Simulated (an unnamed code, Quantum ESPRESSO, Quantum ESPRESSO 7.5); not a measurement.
**honeycomb SnTe, 2 layers, AA stacking in an electric field**

How does honeycomb SnTe, 2 layers, AA stacking respond to a gate-like field without added charge?

Calculated with Quantum ESPRESSO 7.5; plane-wave DFT, vdW-DF-cx, GBRV ultrasoft pseudopotentials made under PBE (geometry and cross-check by the unnamed code with PAW datasets; geometry under PBE-D3(BJ)).

### Step 1. The starting structure

The cell holds 4 atoms: 2 Te and 2 Sn. Cell: a = 4.180 Å, b = 4.180 Å, c = 23.680 Å, α = 90.0°, β = 90.0°, γ = 120.0°. It derives from SnTe. Vacuum lies along c.

This sheet is a model structure: its symmetry is held, and its stability is not tested here.

### Step 2. Relaxation with the unnamed code

The geometry comes first, from a plane-wave PAW code, so that the later runs on this slab share one structure.

input.yaml reads:

```yaml
crystal:
  lattice:
    - [4.18, 0.0, 0.0]
    - [-2.09, 3.6199861878, 0.0]
    - [0.0, 0.0, 23.68]
  atoms:
    - { symbol: Te, position: [0.6666666667, 0.3333333333, 0.3589527027] }
    - { symbol: Sn, position: [0.3333333333, 0.6666666667, 0.4303209459] }
    - { symbol: Te, position: [0.6666666667, 0.3333333333, 0.5696790541] }
    - { symbol: Sn, position: [0.3333333333, 0.6666666667, 0.6410472973] }
kpoints:
  mp_grid: { grid: [6, 6, 1] }
hamiltonian:
  xc: pbe
  dispersion: d3bj
scf:
  occupations: { method: fermi_dirac, width: 0.05 }
  convergence: { dr2_threshold: 1.0e-08 }
efield:
  axis: 3
  dipole_correction: true
  ramp_position: 0.97
  ramp_width: 0.04
relax:
  f_tol: 0.01
  cell: { fix: [c, alpha, beta] }
output:
  write_potential: true
  write_density: true
  volumetric_format: npy
```

Command:

```bash
$ dft run input.yaml --threads 4 --pin off --max-ram 8192MiB --backend cpu --events-out ev --progress --plain --runs-dir out
```

Numbers of over 12 decimals in the logs are rounded to 6 here.

The program printed:

```text
Warning: relax.cell: scf.convergence.dr2_threshold = 1e-8 eV is looser than the 4e-10 eV advised for a relaxation that steers and ends on the stress (1e-10 eV for each atom of the cell: 4). What an SCF threshold leaves in a stress goes as its square root, and in the free energy as the threshold itself, and one threshold admits the most on a small cell: [figures from the program's tests cut] Set scf.convergence.dr2_threshold to 4e-10 eV or tighter. The threshold is an SCF's pass mark: one that does not reach it within its budget of iterations ends unconverged, or closes short of it on a stop that the run arms, and scf.convergence.dr2_threshold's page says what that costs each kind of run
Engine: dft, aarch64-unknown-linux-gnu
Pseudopotentials: kind: paw
Pseudopotential: Te, paw, valence charge 16, recommended cutoff 420 eV (normal), Te.paw
Pseudopotential: Sn, paw, valence charge 14, recommended cutoff 420 eV (normal), Sn.paw
Functional definition: PBE
  parameter kappa = 0.804
  parameter beta = 0.066725
  exchange = pbe_x(kappa = kappa, mu = beta*pi^2/3)
  correlation = pbe_c(beta = beta)
Crystal: 4 atoms, lattice volume = 358.315 Å³
Basis set: ecut = 420 eV, 6913 PW (Γ), exchange–correlation on 60×60×320 points (8 copies of the dense FFT grid, shifted against one another)
Bands: 36, of which v1, the nominal top of the filled ones, is band 30 counted from 1 (29 counted from 0)
Symmetry: 6 space group operations
Space group: P3m1 (ITA 156), of the structure as read, at distance tolerance 7.1e-5 Å
k-points: 7 of 36 (time reversal used)
Non-local potential: Te, projectors of the file, l = 0: 2, l = 1: 2, l = 2: 2, l = 3: 2
Non-local potential: Sn, projectors of the file, l = 0: 2, l = 1: 2, l = 2: 2, l = 3: 2
PAW form: soft (Blöchl's): semilocal exchange-correlation on the pseudo side does not see the compensation charge
PAW one-centre angular grid: Te, 590 points (default); XC on 64 Gauss nodes
PAW one-centre angular grid: Sn, 590 points (default); XC on 64 Gauss nodes
Initial density: superposition of atomic densities (neutral atoms: chi_scale 0, normalization atom), corrected by the library's trained network
Initial wavefunctions: pseudopotential atomic-orbital guess
Functional: x = pbe(κ = 0.804, μ = 0.219515), c = pbe(β = 0.066725)
SCF iter   1: F=—  HF=-26010.173913 eV  |F-HF|=—  |Δ(HF+E_count)|=         —  Δρ=1.33e-3  dr2=1.08e-1  ethr=1.77e-3  p=0.037 e·Å  D=1.86e-2 V/Å  ΔV_dip=-0.44 eV  dr2_dipole=4.25e-2  V_vac-E_F(+/−)=3.87/4.31 eV  ⟨swp⟩=9.7  Hψ=1242  notcnv=0
efield: sawtooth ramp at fractional position 0.9700 (set: `efield.ramp_position`, or a place that a band, a saddle search or an elastic batch's reference lends), width 0.0400; the density the first Hamiltonian is built on has a dipole p = 0.037 e·Å; the dipole correction subtracts the counter field D = 1.86e-2 V/Å, which shifts the + side's vacuum level by -0.44 eV against the − side's; the planar-averaged density in the ramp window peaks in size at 1.5e-5 e/Å³
preconditioner: auto → Resta (q_TF=auto, 2.026 Å⁻¹)  ε∞=2.4  [insulator: Δε(μ)=1.089 eV  Ē_g=7.380 eV  σ=0.050 eV  W_gap=1.00  n_scr=56 (ndim 8)  ℏωp=8.8 eV  f_vac=0.564  D(μ)=0.00/eV (n_scr^D=0)  ε∞_Penn≈2.4  vacuum switching on, ρ_ref=3.9e-3 e/Å³]
SCF iter   2: F=—  HF=-26010.169014 eV  |F-HF|=—  |Δ(HF+E_count)|=   4.90e-3  Δρ=2.04e-3  dr2=1.37e-1  ethr=1.80e-4  p=0.126 e·Å  D=6.36e-2 V/Å  ΔV_dip=-1.51 eV  dr2_dipole=5.72e-2  V_vac-E_F(+/−)=3.47/4.98 eV  ⟨swp⟩=4.0  Hψ=427  notcnv=0  defer=4
SCF iter   3: F=—  HF=-26010.152789 eV  |F-HF|=—  |Δ(HF+E_count)|=   1.62e-2  Δρ=5.52e-4  dr2=7.06e-3  ethr=1.80e-4  p=0.077 e·Å  D=3.89e-2 V/Å  ΔV_dip=-0.92 eV  dr2_dipole=2.65e-3  V_vac-E_F(+/−)=3.73/4.65 eV  ⟨swp⟩=3.3  Hψ=339  notcnv=0  defer=4
SCF iter   4: F=—  HF=-26010.152343 eV  |F-HF|=—  |Δ(HF+E_count)|=   4.46e-4  Δρ=3.23e-4  dr2=1.57e-3  ethr=1.18e-5  p=0.093 e·Å  D=4.69e-2 V/Å  ΔV_dip=-1.11 eV  dr2_dipole=2.71e-5  V_vac-E_F(+/−)=3.66/4.77 eV  ⟨swp⟩=2.1  Hψ=352  notcnv=0  defer=3
SCF iter   5: F=—  HF=-26010.152507 eV  |F-HF|=—  |Δ(HF+E_count)|=   1.64e-4  Δρ=2.05e-4  dr2=2.95e-4  ethr=2.61e-6  p=0.094 e·Å  D=4.74e-2 V/Å  ΔV_dip=-1.12 eV  dr2_dipole=5.08e-7  V_vac-E_F(+/−)=3.68/4.80 eV  ⟨swp⟩=2.0  Hψ=283  notcnv=0  defer=3
SCF iter   6: F=—  HF=-26010.152573 eV  |F-HF|=—  |Δ(HF+E_count)|=   6.59e-5  Δρ=8.59e-5  dr2=4.12e-5  ethr=4.92e-7  p=0.095 e·Å  D=4.77e-2 V/Å  ΔV_dip=-1.13 eV  dr2_dipole=2.14e-6  V_vac-E_F(+/−)=3.68/4.81 eV  ⟨swp⟩=2.0  Hψ=280  notcnv=0  defer=3
SCF iter   7: F=—  HF=-26010.152589 eV  |F-HF|=—  |Δ(HF+E_count)|=   1.64e-5  Δρ=2.35e-5  dr2=2.32e-6  ethr=6.87e-8  p=0.095 e·Å  D=4.78e-2 V/Å  ΔV_dip=-1.13 eV  dr2_dipole=3.12e-8  V_vac-E_F(+/−)=3.69/4.82 eV  ⟨swp⟩=2.0  Hψ=317  notcnv=0  defer=3
SCF iter   8: F=—  HF=-26010.152505 eV  |F-HF|=—  |Δ(HF+E_count)|=   8.41e-5  Δρ=5.19e-6  dr2=1.22e-7  ethr=3.87e-9  p=0.095 e·Å  D=4.78e-2 V/Å  ΔV_dip=-1.13 eV  dr2_dipole=3.47e-10  V_vac-E_F(+/−)=3.69/4.82 eV  ⟨swp⟩=2.1  Hψ=346  notcnv=0  defer=3
SCF iter   9: F=-26010.152506 eV  HF=-26010.152506 eV  |F-HF|=8.37e-9  |Δ(HF+E_count)|=   2.12e-7  Δρ=1.36e-6  dr2=8.63e-9  ethr=1.67e-11  p=0.095 e·Å  D=4.77e-2 V/Å  ΔV_dip=-1.13 eV  dr2_dipole=2.78e-12  V_vac-E_F(+/−)=3.69/4.82 eV  ⟨swp⟩=7.7  Hψ=1763  notcnv=0
SCF 1 converged in 9 iterations: F = -26010.152506 eV  dr2 = 8.63e-9
  greatest PAW one-centre occupation: 0.998 electrons in one spin orbital (limit 2), on the Te atom at site 2 (counted from 0), in its partial waves of l = 2
relax step   1: F+E_penalty+E_count = -26010.15250552 eV  Δ(F+E_penalty+E_count) = +0.000e0 eV  max|allowed force component| = 8.601e-2 eV/Å  Δτ_max = 0.0000 Å  P = -0.266 GPa  Ω = 358.315 Å³  fix = [c, alpha, beta]  reactions: c -0.236 GPa  (9 SCF iters, accepted)
Crystal: 4 atoms, lattice volume = 352.033 Å³
Basis set: ecut = 420 eV, 6775 PW (Γ), exchange–correlation on 60×60×320 points (8 copies of the dense FFT grid, shifted against one another)
Initial density: handed on by an earlier stage of this run
Initial wavefunctions: those handed on with the density
iter 1 solved again at ethr=7.75e-5 eV; its pass at ethr=3.10e-3 eV (dr2=4.65e-2 eV) is discarded
SCF iter   1: F=—  HF=-26010.158278 eV  |F-HF|=—  |Δ(HF+E_count)|=         —  Δρ=4.51e-3  dr2=4.72e-2  ethr=7.75e-5  p=0.093 e·Å  D=4.77e-2 V/Å  ΔV_dip=-1.13 eV  dr2_dipole=1.41e-5  V_vac-E_F(+/−)=3.72/4.85 eV  ⟨swp⟩=2.0  Hψ=1527  notcnv=0
[...]
SCF 3 converged in 9 iterations: F = -26010.168211 eV  dr2 = 1.72e-9
relax step   3: F+E_penalty+E_count = -26010.16821115 eV  Δ(F+E_penalty+E_count) = -1.050e-2 eV  max|allowed force component| = 3.106e-2 eV/Å  Δτ_max = 0.1177 Å  P = -0.095 GPa  Ω = 354.531 Å³  energy of the carried Pulay correction = +2.330e-4 eV  fix = [c, alpha, beta]  reactions: c -0.113 GPa  (9 SCF iters, accepted)
[...]
relax step   4: F+E_penalty+E_count = -26010.16812538 eV  Δ(F+E_penalty+E_count) = +8.577e-5 eV  max|allowed force component| = 1.613e-1 eV/Å  Δτ_max = 0.0419 Å  P = +0.110 GPa  Ω = 353.403 Å³  energy of the carried Pulay correction = +3.029e-4 eV  fix = [c, alpha, beta]  (8 SCF iters, rejected (line search))
[...]
relax step   5: F+E_penalty+E_count = -26010.16974019 eV  Δ(F+E_penalty+E_count) = -1.529e-3 eV  max|allowed force component| = 3.001e-2 eV/Å  Δτ_max = 0.0204 Å  P = -0.019 GPa  Ω = 353.791 Å³  energy of the carried Pulay correction = +2.788e-4 eV  fix = [c, alpha, beta]  reactions: c -0.027 GPa  (8 SCF iters, accepted)
[...]
relax step   6: F+E_penalty+E_count = -26010.17007435 eV  Δ(F+E_penalty+E_count) = -3.342e-4 eV  max|allowed force component| = 2.831e-3 eV/Å  Δτ_max = 0.0156 Å  P = -0.007 GPa  Ω = 353.896 Å³  energy of the carried Pulay correction = +2.723e-4 eV  fix = [c, alpha, beta]  reactions: c -0.009 GPa  (7 SCF iters, accepted)
Initial wavefunctions: pseudopotential atomic-orbital guess (no wavefunctions were taken with the density)
iter 1 solved again at ethr=9.09e-7 eV; its pass at ethr=3.10e-3 eV (dr2=5.46e-4 eV) is discarded
SCF iter   1: F=—  HF=-26010.169885 eV  |F-HF|=—  |Δ(HF+E_count)|=         —  Δρ=7.24e-6  dr2=3.76e-8  ethr=9.09e-7  p=0.091 e·Å  D=4.67e-2 V/Å  ΔV_dip=-1.10 eV  dr2_dipole=5.70e-11  V_vac-E_F(+/−)=3.71/4.81 eV  ⟨swp⟩=3.6  Hψ=1929  notcnv=0
efield: sawtooth ramp at fractional position 0.9700 (set: `efield.ramp_position`, or a place that a band, a saddle search or an elastic batch's reference lends), width 0.0400; the density the first Hamiltonian is built on has a dipole p = 0.091 e·Å; the dipole correction subtracts the counter field D = 4.67e-2 V/Å, which shifts the + side's vacuum level by -1.10 eV against the − side's; the planar-averaged density in the ramp window peaks in size at 3.1e-6 e/Å³
eigensolver tolerance schedule: the retry pair's looser diagonalisation over-reported the residual by 14517.61 of it (diagonalisation noise at an unbounded share of the residual, at the tolerance the schedule requests for it); recorded, not acted on — ethr = c·dr2/N_el stays at c = 1.0e-1
preconditioner: auto → Resta (q_TF=auto, 2.030 Å⁻¹)  ε∞=2.4  [insulator: Δε(μ)=0.670 eV  Ē_g=7.433 eV  σ=0.050 eV  W_gap=1.00  n_scr=56 (ndim 8)  ℏωp=8.8 eV  f_vac=0.571  D(μ)=0.01/eV (n_scr^D=0)  ε∞_Penn≈2.4  vacuum switching on, ρ_ref=4.0e-3 e/Å³]
SCF iter   2: F=—  HF=-26010.169791 eV  |F-HF|=—  |Δ(HF+E_count)|=   9.40e-5  Δρ=4.45e-6  dr2=2.34e-8  ethr=6.26e-11  p=0.091 e·Å  D=4.67e-2 V/Å  ΔV_dip=-1.10 eV  dr2_dipole=1.40e-9  V_vac-E_F(+/−)=3.71/4.81 eV  ⟨swp⟩=4.0  Hψ=629  notcnv=0
SCF iter   3: F=—  HF=-26010.169791 eV  |F-HF|=—  |Δ(HF+E_count)|=   1.28e-8  Δρ=1.69e-6  dr2=2.37e-8  ethr=3.90e-11  p=0.091 e·Å  D=4.67e-2 V/Å  ΔV_dip=-1.10 eV  dr2_dipole=9.05e-9  V_vac-E_F(+/−)=3.71/4.81 eV  ⟨swp⟩=2.0  Hψ=392  notcnv=0
SCF iter   4: F=—  HF=-26010.169791 eV  |F-HF|=—  |Δ(HF+E_count)|=   8.74e-9  Δρ=1.13e-6  dr2=4.41e-8  ethr=3.90e-11  p=0.091 e·Å  D=4.67e-2 V/Å  ΔV_dip=-1.11 eV  dr2_dipole=2.25e-8  V_vac-E_F(+/−)=3.71/4.81 eV  ⟨swp⟩=2.0  Hψ=394  notcnv=0
SCF iter   5: F=-26010.169791 eV  HF=-26010.169791 eV  |F-HF|=8.51e-9  |Δ(HF+E_count)|=   4.82e-9  Δρ=5.61e-7  dr2=6.66e-9  ethr=1.67e-11  p=0.091 e·Å  D=4.67e-2 V/Å  ΔV_dip=-1.11 eV  dr2_dipole=2.53e-9  V_vac-E_F(+/−)=3.71/4.81 eV  ⟨swp⟩=8.7  Hψ=1529  notcnv=0
SCF 7 converged in 5 iterations: F = -26010.169791 eV  dr2 = 6.66e-9
relax step   7: F+E_penalty+E_count = -26010.16979138 eV  Δ(F+E_penalty+E_count) = +2.830e-4 eV  max|allowed force component| = 2.786e-3 eV/Å  Δτ_max = 0.0000 Å  P = -0.007 GPa  Ω = 353.896 Å³  fix = [c, alpha, beta]  reactions: c -0.009 GPa  stress off target by 6.71e-3 GPa on what of the cell is left free  SCF on the basis re-selected at this cell (its energy is not comparable with the rows above)  (5 SCF iters)
basis re-selected at this cell: Δ(F+E_penalty+E_count) = +2.830e-4 eV, ΔP = +0.000 GPa vs the last step (what re-selecting the basis moved, of the pressure what is left beyond the Pulay correction that the steps carried, after the strain that the cell walked since its last selection, with what the two solves' SCF thresholds leave and, on support functions, any second-order correction that the steps lacked; it is no m [...]
SCF converged after 5 iterations
Free energy (F): -26010.169791 eV
Harris-Foulkes:  -26010.169791 eV  (|F-HF|=8.51e-9)
Internal energy: -26010.169581 eV  (E = F + TS)
E sigma→0 (E₀):  -26010.169686 eV
Entropy (-TS):   -0.000210 eV (-0.053 meV/atom)
Fermi energy:    0.610495 eV
Dipole field:    D = 0.046614 V/Å  (p = 0.091165 e·Å, saw-weighted, corrected)
Work function:   Φ+ = 3.7066 eV   Φ− = 4.8104 eV
Levels:          The Fermi level and band energies are counted from a zero that moves with the ramp; work functions are not
--- Per-component energies (eV) ---
  E_band       = -1234.856275
  E_kinetic    = 731.199670
  E_local      = -38355.826177  (includes V_loc(G=0)·N_el)
  E_nonlocal   = -685.647119
  E_hartree    = 19469.467248
  E_xc         = -1013.130862
  E_vxc        = -398.863553  (∫ρ·V_xc dr)
  E_paw        = -17593.350039  (= ΣΔE_a)
  E_vpaw       = -1464.160223  (= ΣTr[D̂ρ^β])
  E_aug_tail   = -0.000393  (compensation charges beyond the density's cutoff)
  E_efield     = 0.002125  (sawtooth field / dipole correction)
  E_vefield    = -0.499554  (∫n·V_field dr)
  E_ewald      = 11438.275181
  E_disp       = -1.159214  (pairwise vdW)
  E_smearing   = -0.000210  (= −TS)
  E_closure    = -0.000000  (closes the sum)
  Σ components = -26010.169791   (vs F -26010.169791, Δ=0.00e0)
--- Forces (eV/Å), atoms counted from 1 ---
  atom   1  Te     0.00000000     0.00000000     0.00278663
  atom   2  Sn     0.00000000    -0.00000000    -0.00098038
  atom   3  Te     0.00000000     0.00000000    -0.00124994
  atom   4  Sn     0.00000000    -0.00000000    -0.00055408
  max |Σ_I F_I| component: 2.22e-6 eV/Å
--- Stress (GPa, compression-positive) ---
       -0.006710      -0.000000      -0.000000
        0.000000      -0.006710       0.000000
        0.000000       0.000000      -0.008983
  P = ⅓ Tr σ = -0.0075 GPa (-0.075 kbar)
--- Band table (eV; the first three rows and the last of 7) ---
  k-point 0: bands = [... 26 lower, -0.7242, -0.0636, -0.0636, 0.1518, 1.4980, 2.7725, 3.0396, 3.0396, ... 2 higher]
  k-point 1: bands = [... 26 lower, -1.1175, -1.0761, -0.4531, 0.2524, 1.7165, 2.5704, 3.0676, 3.2716, ... 2 higher]
  k-point 2: bands = [... 26 lower, -1.7082, -1.2227, -1.0391, -0.5675, 1.0559, 2.1939, 2.7123, 3.2400, ... 2 higher]
  k-point 6: bands = [... 26 lower, -2.7893, -2.0317, -1.6737, -0.8205, 0.9220, 2.1885, 2.5934, 3.2716, ... 2 higher]
--- Relaxed structure (6 steps of the walk, 5 accepted, 1 SCFs on fresh bases) ---
  F+E_penalty+E_count = -26010.16979138 eV   max|allowed force component| = 2.786e-3 eV/Å   (the final SCF, on the basis selected at the relaxed cell)
  cell:  # Å, volume = 353.8960 Å³
    - [4.154145, 0, 0]
    - [-2.077072, 3.597595, 0]
    - [0, 0, 23.68]
  atoms:
    - { symbol: Te, position: [0.666667, 0.333333, 0.363210] }
    - { symbol: Sn, position: [0.333333, 0.666667, 0.434805] }
    - { symbol: Te, position: [0.666667, 0.333333, 0.565000] }
    - { symbol: Sn, position: [0.333333, 0.666667, 0.636984] }
```

Run time: 12 s. Hardware: 4 threads of Arm Neoverse V2, shared host; peak memory 0.66 GiB; 44 s of CPU time.

Relaxation path:

| step | energy less that of the first step (eV) | largest force component (eV/Å) | pressure (GPa) | volume (Å³) |
| --- | --- | --- | --- | --- |
| 1 | 0.0000 | 0.0860 | -0.27 | 358.31 |
| 2 | -0.0052 | 0.1948 | 0.19 | 352.03 |
| 3 | -0.0157 | 0.0311 | -0.10 | 354.53 |
| 4 | -0.0156 | 0.1613 | 0.11 | 353.40 |
| 5 | -0.0172 | 0.0300 | -0.02 | 353.79 |
| 6 | -0.0176 | 0.0028 | -0.01 | 353.90 |
| 7* | -0.0173 | 0.0028 | -0.01 | 353.90 |

Relaxation steps marked * repeat the geometry before them on a plane-wave basis chosen anew for their cell, so energy and pressure can jump there. Relaxation step 4 was tried and not accepted.

Forces are held to the 6 operations that the run works with; a distortion that breaks them can't arise in this run.

| cell as run | before | after | change |
| --- | --- | --- | --- |
| a (Å) | 4.180 | 4.154 | -0.6 % |
| b (Å) | 4.180 | 4.154 | -0.6 % |

The atoms that moved most (Å, along periodic axes as changes of fractional coordinates times the final cell, across vacuum about the mean position):

| atom | dx | dy | dz | length |
| --- | --- | --- | --- | --- |
| Te3 | 0.000 | 0.000 | -0.111 | 0.111 |
| Sn2 | 0.000 | 0.000 | 0.106 | 0.106 |
| Te1 | 0.000 | 0.000 | 0.101 | 0.101 |
| Sn4 | 0.000 | 0.000 | -0.096 | 0.096 |

Final coordinates:

```cif
data_structure
_symmetry_space_group_name_H-M 'P 1'
_symmetry_Int_Tables_number 1
_cell_length_a 4.1541
_cell_length_b 4.1541
_cell_length_c 23.6800
_cell_angle_alpha 90.000
_cell_angle_beta 90.000
_cell_angle_gamma 120.000
_cell_volume 353.90
loop_
_atom_site_label
_atom_site_type_symbol
_atom_site_fract_x
_atom_site_fract_y
_atom_site_fract_z
_atom_site_occupancy
Te1 Te 0.66667 0.33333 0.36321 1
Sn2 Sn 0.33333 0.66667 0.43481 1
Te3 Te 0.66667 0.33333 0.56500 1
Sn4 Sn 0.33333 0.66667 0.63698 1
```

This step gave:

- free energy: -26010.1698 eV
- energy at zero smearing: -26010.1697 eV
- Fermi energy: 0.6105 eV
- gap by band count: 0.6696 eV
- symmetry operations: 6
- dipole along the normal: 0.09117 e·Å
- vacuum level at the upper face over a Fermi level inside the gap: 3.707 eV
- vacuum level at the lower face over a Fermi level inside the gap: 4.810 eV

[end of part 1 of 6]

[Logs are printed without paths, hosts, clocks, repeated set-up lines and the standing remarks that a program may print on its own settings, such as how far it seeks lower states.]

[Hosts, paths, dates, database ids (printed as entryN), source tags and the programs' standing remarks are cut or masked in the printed files.]

[Maps of the electrostatic potential energy from the unnamed code leave out the sawtooth potential of an applied field or a dipole correction, so their vacuum need not be flat; planar profiles and work functions include it.]
